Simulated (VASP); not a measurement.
# CaO in VASP: a series of runs, part 2 of 2

VASP 6.6.1. Earlier steps stand in the parts before.

## (3) Work function, PBE

The input, INCAR:

```
PREC = Accurate
ENCUT = 520
EDIFF = 1E-6
ISMEAR = 0
SIGMA = 0.03
LREAL = False
LASPH = True
NELM = 100
ALGO = Fast
ISIF = 2
LWAVE = False
LCHARG = True
LDIPOL = True
IDIPOL = 3
DIPOL = 0.5 0.5 0.500
GGA = PE
LVHAR = True
LVACPOTAV = True
KPAR = 4
```

The input, KPOINTS:

```
regular mesh
0
Gamma
  8 5 1
```

The input, POSCAR:

```
CaO                                     
1.0
    3.4209260200      0.0000000000      0.0000000000
    0.0000000000      4.8379200000      0.0000000000
    0.0000000000      0.0000000000     28.8418107500
  Ca              O             
     5     5
Direct
     0.0000000000000000    0.0000000000000000    0.3851831660573156
     0.5000000000000000    0.5000000000000000    0.4384887120937608
     0.0000000000000000    0.0000000000000000    0.5000017500000027
     0.5000000000000000    0.5000000000000000    0.5615147979062453
     0.0000000000000000    0.0000000000000000    0.6148168339426844
     0.0000000000000000    0.5000000000000000    0.3858961130747237
     0.5000000000000000    0.0000000000000000    0.4382735851200666
     0.0000000000000000    0.5000000000000000    0.5000017500000027
     0.5000000000000000    0.0000000000000000    0.5617299248799397
     0.0000000000000000    0.5000000000000000    0.6141038869252765
```

Potentials or basis: VASP PAW PBE potentials, release 64 (Ca_sv, O).

On the command line:

```bash
$ cat potpaw_PBE.64/Ca_sv/POTCAR potpaw_PBE.64/O/POTCAR > POTCAR
$ mpirun -np 4 vasp_std > vasp.out
```

OUTCAR:

```text
PREC = Accurate
   ENCUT = 520
   EDIFF = 1E-6
   ISMEAR = 0
   LREAL = False
   LASPH = True
   NELM = 100
   ISIF = 2
   GGA = PE

 ion  position               nearest neighbor table
   1  0.000  0.000  0.385-   7 2.30   7 2.30   6 2.42   6 2.42
   2  0.500  0.500  0.438-   6 2.29   6 2.29   7 2.42   7 2.42   8 2.46   8 2.46
   3  0.000  0.000  0.500-   8 2.42   8 2.42   7 2.47   7 2.47   9 2.47   9 2.47
   4  0.500  0.500  0.562-  10 2.29  10 2.29   9 2.42   9 2.42   8 2.46   8 2.46
   5  0.000  0.000  0.615-   9 2.30   9 2.30  10 2.42  10 2.42
   6  0.000  0.500  0.386-   2 2.29   2 2.29   1 2.42   1 2.42
   7  0.500  0.000  0.438-   1 2.30   1 2.30   2 2.42   2 2.42   3 2.47   3 2.47
   8  0.000  0.500  0.500-   3 2.42   3 2.42   2 2.46   2 2.46   4 2.46   4 2.46
   9  0.500  0.000  0.562-   5 2.30   5 2.30   4 2.42   4 2.42   3 2.47   3 2.47
  10  0.000  0.500  0.614-   4 2.29   4 2.29   5 2.42   5 2.42

  LATTYP: Found a simple orthorhombic cell.
 ALAT       =     3.4209260200
 B/A-ratio  =     1.4142135702
 C/A-ratio  =     8.4309951695

  Lattice vectors:

 A1 = (   3.4209260200,   0.0000000000,   0.0000000000)
 A2 = (   0.0000000000,   4.8379200000,   0.0000000000)
 A3 = (   0.0000000000,   0.0000000000,  28.8418107500)

Analysis of symmetry for initial positions (statically):
=====================================================================
 Subroutine PRICEL returns:
 Original cell was already a primitive cell.

 Routine SETGRP: Setting up the symmetry group for a
 simple orthorhombic supercell.

 Subroutine GETGRP returns: Found  8 space group operations
 (whereof  8 operations were pure point group operations)
 out of a pool of  8 trial point group operations.

The static configuration has the point symmetry D_2h.

Analysis of symmetry for dynamics (positions and initial velocities):
=====================================================================
 Subroutine PRICEL returns:
 Original cell was already a primitive cell.

 Routine SETGRP: Setting up the symmetry group for a
 simple orthorhombic supercell.

 Subroutine GETGRP returns: Found  8 space group operations
 (whereof  8 operations were pure point group operations)
 out of a pool of  8 trial point group operations.

The dynamic configuration has the point symmetry D_2h.

 Subroutine INISYM returns: Found  8 space group operations
 (whereof  8 operations are pure point group operations),
 and found     1 'primitive' translations

----------------------------------------------------------------------------------------

                                     Primitive cell

  volume of cell :     477.3368

  direct lattice vectors                    reciprocal lattice vectors
     3.420926020  0.000000000  0.000000000     0.292318511  0.000000000  0.000000000
     0.000000000  4.837920000  0.000000000     0.000000000  0.206700400  0.000000000
     0.000000000  0.000000000 28.841810750     0.000000000  0.000000000  0.034671887

  length of vectors
     3.420926020  4.837920000 28.841810750     0.292318511  0.206700400  0.034671887

  position of ions in fractional coordinates (direct lattice)
     0.000000000  0.000000000  0.385183166
[... 68 lines left out ...]
   total plane-waves  NPLWV = 217728
   dimension x,y,z NGX =    28 NGY =   36 NGZ =  216
   dimension x,y,z NGXF=    56 NGYF=   72 NGZF=  432
   ions per type =               5   5
   NGX,Y,Z   is equivalent  to a cutoff of  13.61, 12.37, 12.45 a.u.
   NGXF,Y,Z  is equivalent  to a cutoff of  27.21, 24.74, 24.90 a.u.
 SYSTEM =  unknown system
   PREC   = accura    normal or accurate (medium, high low for compatibility)
   ISTART =      0    job   : 0-new  1-cont  2-samecut
   ICHARG =      2    charge: 1-file 2-atom 10-const
   ISPIN  =      1    spin polarized calculation?
   LNONCOLLINEAR =      F non collinear calculations
   LSORBIT =      F    spin-orbit coupling
   LASPH  =      T    aspherical Exc in radial PAW
   ENCUT  =  520.0 eV  38.22 Ry    6.18 a.u.   6.36  9.00 53.63*2*pi/ulx,y,z
   NELM   =    100;   NELMIN=  2; NELMDL= -5     # of ELM steps
   EDIFF  = 0.1E-05   stopping-criterion for ELM
   LREAL  =      F    real-space projection
   EDIFFG = 0.1E-04   stopping-criterion for IOM
   NSW    =      0    number of steps for IOM
   IBRION =     -1    ionic relax: 0-MD 1-quasi-New 2-CG
   NFREE  =      0    steps in history (QN), initial steepest desc. (CG)
   ISIF   =      2    stress and relaxation
   ISYM   =      2    0-nonsym 1-usesym 2-fastsym
   POTIM  = 0.5000    time-step for ionic-motion
   TEBEG  =    0.0;   TEEND  =   0.0 temperature during run
   PSTRESS=    0.0 pullay stress
   NELECT =      80.0000    total number of electrons
   NUPDOWN=      -1.0000    fix difference up-down
   EMIN   =  10.00;   EMAX   =-10.00  energy-range for DOS
   EFERMI =   0.00;   METHOD = LEGACY
   ISMEAR =     0;   SIGMA  =   0.03  broadening in eV -4-tet -1-fermi 0-gaus
   EFERMI_NEDOS =   21; number of points for ismear=-14 and -15
   IALGO  =     68    algorithm
   IMIX   =      4    mixing-type and parameters
     AMIX     =   0.40;   BMIX     =  1.00
     AMIX_MAG =   1.60;   BMIX_MAG =  1.00
  volume/ion in A,a.u.               =      47.73       322.12
  Fermi-wavevector in a.u.,A,eV,Ry     =   0.902602  1.705671 11.084548  0.814691
  Thomas-Fermi vector in A             =   2.025826
   LORBIT       =      0    0 simple, 1 ext, 2 COOP (PROOUT), +10 PAW based schemes
   GGA     = PE    functional components
   LHFCALC =     F    Hartree Fock is set to
   AEXX    =    0.0000 exact exchange contribution
   IVDW    =     0    specifies the selected vdW correction
   LEPSILON=     F    determine dielectric tensor
   LRPA    =     F    only Hartree local field effects (RPA)
 non-spin polarized calculation
 RMM-DIIS sequential band-by-band and
 Gauss-broadening in eV      SIGMA  =   0.03
  energy-cutoff  :      520.00
  volume of cell :      477.34
 maximum number of plane-waves:     12920
 NGX is ok and might be reduce to    28
   NGX = 13   NGY = 17   NGZ =107

 number of electron      79.9999978 magnetization

 dipolmoment           0.000000      0.000000     -0.001931 electrons x Angstroem

 Free energy of the ion-electron system (eV)
  ---------------------------------------------------
  ext. energy  EPLUGINS =         0.00000000
  ---------------------------------------------------
  free energy    TOTEN  =       -60.93143210 eV

  energy without entropy =      -60.93143210  energy(sigma->0) =      -60.93143210

 E-fermi :  -1.3387     XC(G=0):  -3.6251

 val. band max:       -1.5954689981   @ k =   0.0000   0.0000   0.0000
 cond. band min:       0.3928267570   @ k =   0.0000   0.0000   0.0000
 fundamental gap:      1.9882957550
 Fermi energy:        -1.3387297737

 k-point     1 :       0.0000    0.0000    0.0000
  band No.  band energies     occupation
      1     -41.0749      2.00000
      2     -41.0546      2.00000
      3     -40.5023      2.00000
      4     -39.3099      2.00000
      5     -39.2933      2.00000
      6     -22.4788      2.00000
[... 754 lines left out ...]
     47       4.2285      0.00000
     48       4.8525      0.00000

------------------------ aborting loop because EDIFF is reached ----------------------------------------

  FORCE on cell =-STRESS in cart. coord.  units (eV):
  Direction    XX          YY          ZZ          XY          YZ          ZX
  --------------------------------------------------------------------------------------
  -------------------------------------------------------------------------------------
  Total        4.7769302     -8.4060618     -0.1371815      0.0000000      0.0000000      0.0000000
  in kB       16.0337311    -28.2148842     -0.4604488      0.0000000      0.0000000      0.0000000
  external PRESSURE =      -4.2138673 kB  Pullay stress =       0.0000000 kB

 VOLUME and BASIS-vectors are now :
 -----------------------------------------------------------------------------
  energy-cutoff  :      520.00
  volume of cell :      477.34
      direct lattice vectors                 reciprocal lattice vectors
     3.420926020  0.000000000  0.000000000     0.292318511  0.000000000  0.000000000
     0.000000000  4.837920000  0.000000000     0.000000000  0.206700400  0.000000000
     0.000000000  0.000000000 28.841810750     0.000000000  0.000000000  0.034671887

 POSITION                                       TOTAL-FORCE (eV/Angst)
 -----------------------------------------------------------------------------------
      0.00000      0.00000     11.10938         0.000000     -0.000000      0.004910
      1.71046      2.41896     12.64681        -0.000000      0.000000      0.001395
      0.00000      0.00000     14.42096        -0.000000      0.000000      0.000000
      1.71046      2.41896     16.19510        -0.000000      0.000000     -0.001395
      0.00000      0.00000     17.73243        -0.000000      0.000000     -0.004910
      0.00000      2.41896     11.12994        -0.000000      0.000000     -0.002763
      1.71046      0.00000     12.64060        -0.000000     -0.000000     -0.001745
      0.00000      2.41896     14.42096        -0.000000      0.000000      0.000000
      1.71046      0.00000     16.20131         0.000000      0.000000      0.001745
      0.00000      2.41896     17.71187        -0.000000      0.000000      0.002763
 -----------------------------------------------------------------------------------
    total drift:                                0.000000      0.000000     -0.490917

  FREE ENERGIE OF THE ION-ELECTRON SYSTEM (eV)
  ---------------------------------------------------
  free  energy   TOTEN  =       -60.9314321027 eV

  energy  without entropy=      -60.9314321027  energy(sigma->0) =      -60.93143210

 vacuum level on the upper side and lower side of the slab         1.916         1.937
```

Run time: 3.8 min. Hardware: 4 MPI ranks of Intel Xeon 6975P-C (Granite Rapids), shared host; peak memory 0.62 GiB.

Results:

```
Free energy                            : -60.9314 eV
Largest force                          : 0.005 eV/Å
Band gap on the k mesh                 : 1.99 eV, direct
Ionisation potential of the upper face : 3.51 eV
```

Forces on the atoms (eV/Å):
```
Ca   0.000  0.000  0.005
Ca   0.000  0.000  0.001
Ca   0.000  0.000  0.000
Ca   0.000  0.000 -0.001
Ca   0.000  0.000 -0.005
O    0.000  0.000 -0.003
O    0.000  0.000 -0.002
O    0.000  0.000  0.000
O    0.000  0.000  0.002
O    0.000  0.000  0.003
```

Levels at points of the mesh, in eV from the valence-band top:
```tsv
k point	band 37	band 38	band 39	band 40	band 41	band 42	band 43	band 44
(0.00, 0.00, 0.00)	-0.53	-0.39	-0.21	0.00	1.99	2.17	3.05	4.12
(0.50, 0.00, 0.00)	-0.64	-0.51	-0.40	-0.38	3.18	3.41	3.81	3.83
```

Expect the measured gap to be larger: semilocal functionals such as PBE lack the derivative discontinuity.
